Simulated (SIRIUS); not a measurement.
Crystal: AlCl.

```
Al Cl
1.0
     0.00000    2.84863    2.84863
     2.84863    0.00000    2.84863
     2.84863    2.84863    0.00000
Al Cl
1 1
Direct
  0.50000 0.50000 0.50000
  0.00000 0.00000 0.00000
```

The cell was built by a generator and needn't be a form met in nature.

Base run:

| Property | Result |
| --- | --- |
| Program | SIRIUS 7.10.0 |
| Functional | LDA |
| Potentials or basis | PseudoDojo 0.4.1 PBE standard (scalar relativistic) |
| Cutoff | 807 eV |
| Density cutoff | 3227 eV |
| k mesh | 8 × 8 × 8 |
| Occupations | fermi-dirac, width 0.05 eV |
| Spin | no spin polarisation |

Its results: band gap on the k mesh 0.72 eV; pressure 2.7 GPa.

Q: The run is repeated on the same cell with these changes: functional from LDA to AM05; libxc names from ["XC_LDA_X", "XC_LDA_C_PW"] to ["XC_GGA_X_AM05", "XC_GGA_C_AM05"]. What comes out?

A: Band gap on the k mesh 0.63 eV; pressure 3.9 GPa.

Caveats: the potentials were made for another functional, which shifts forces and pressure.

A k mesh can miss the band edges.

Wall-clock times with 2 atoms in the input: AM05 single point, 16 s; LDA single point, 16 s. They ran on one thread of Arm Neoverse V2. The times give a sense of scale, and aren't a controlled comparison. The hosts were shared, so the times are rough.
